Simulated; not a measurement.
# TaS2: from a trial structure to a relaxed crystal

The calculation used DFT PBE, scalar-relativistic, plane waves, PAW. Cutoff 420 eV, Γ-centred k mesh, Gaussian smearing, no spin polarisation in the final step.

The start puts TaS2 on the MoSi2 (C11b) structure type (I4/mmm, No. 139), with Ta in place of Mo, S in place of Si, at a guessed volume.

```yaml
crystal:
  lattice:
    - [-1.82883, 1.82883, 4.48634]
    - [1.82883, -1.82883, 4.48634]
    - [1.82883, 1.82883, -4.48634]
  atoms:
    - { symbol: Ta, position: [0.00000, 0.00000, 0.00000] }
    - { symbol: S, position: [0.66500, 0.66500, 0.00000] }
    - { symbol: S, position: [0.33500, 0.33500, 0.00000] }
```

Cell and atoms relax at zero pressure; the relaxation can't lower the symmetry of the start. After a coarse first stage the cell is made exact in the group found at 0.06 Å.

Energies over the elements count from the elements' standard structures at the same level, with no empirical corrections.

Q: Describe the relaxed structure.

A: It keeps I4/mmm (No. 139), but not the shape of the type it started on. Conventional cell: a = 3.049 Å, c = 13.245 Å. Ta has 8 S at 2.62 Å and 4 Ta at 3.05 Å; S has 4 Ta at 2.62 Å and 5 S at 2.97–3.05 Å.

```
Ta S
1.0
    -1.52426    1.52426    6.62257
     1.52426   -1.52426    6.62257
     1.52426    1.52426   -6.62257
Ta S
1 2
Direct
  0.00000 0.00000 0.00000
  0.61205 0.61205 0.00000
  0.38795 0.38795 0.00000
```

Q: What are its volume, energy, density and gap?

A: The volume per atom is 20.5 Å³ and the density is 6.6 g/cm³. The energy over the elements is -0.74 eV/atom and the gap on the 22×22×22 mesh is 0 eV (a metal).

The final run used a 22×22×22 mesh on its 3-atom cell and 0.10 eV smearing. For metals, differences of a few meV/atom aren't resolved. No dispersion correction is applied, so the spacing between layers, chains or molecules is poorly fixed, and with it the volume and density. Spin–orbit coupling is left out. Symmetry constrained the relaxation, so the result can be a saddle point.

Cost: 3 runs of about 5.6 core-minutes in all, on Arm Neoverse V2 (shared hosts).